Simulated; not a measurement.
Structures of LiBr3: which is lowest?

Plane-wave DFT with scalar-relativistic PAW potentials, cutoff 420 eV, Γ-centred meshes chosen by cell and gap, Gaussian smearing with energies taken to zero width. Every cell was relaxed (cell and atoms) in a run of its own, within the symmetry of its start. Functional: PBE.

Relaxed structures (starts from databases or built by putting these elements on another compound's sites):
A. Fm-3m, 4 atoms in the computed cell, a = 7.555 Å; sites (symmetry × multiplicity) Li m-3m × 4, Br -43m × 8 + m-3m × 4; start: built
B. P6_3/m, 8 atoms in the computed cell, a = 5.994 Å, c = 8.296 Å; sites (symmetry × multiplicity) Li -6.. × 2, Br m.. × 6; start: built
C. R-3c, 8 atoms in the computed cell, a = 6.191 Å, c = 23.883 Å; sites (symmetry × multiplicity) Li -3. × 6, Br .2 × 18; start: built

Task: Rank them by energy. Could pressure change the order?

Result:
| structure | group | E − E(lowest) (meV/atom) | V (Å³/atom) | gap on mesh (eV) |
| --- | --- | --- | --- | --- |
| C | R-3c | 0.0 | 33.03 | 0.00 |
| B | P6_3/m | 71 | 32.27 | 0.00 |
| A | Fm-3m | 330 | 26.95 | 0.00 |

C is lowest, 71 meV/atom under B. A is denser by 6.09 Å³/atom, so pressure favours it: ΔE/ΔV, with ΔE in eV and 1 eV/Å³ = 160.2 GPa, gives about 9 GPa for equal enthalpy if both cells were rigid, a rough figure since the two compress differently. Other structures may lie lower than all of these, and vibrations aren't counted.

Spin polarisation was left out, and a magnetic state may lie lower.

Timing: 3 timed runs behind this (PBE cell relaxation; inputs of 4 to 8 atoms) needed 11 s to 2 min of wall time each, on one thread of Arm Neoverse V2. Launch command: `dft run input.yaml --threads 1 --pin off --max-ram 2560MiB --backend cpu --events-out ev --progress --plain --runs-dir out`. The hosts were shared with other jobs. The program was a development build.
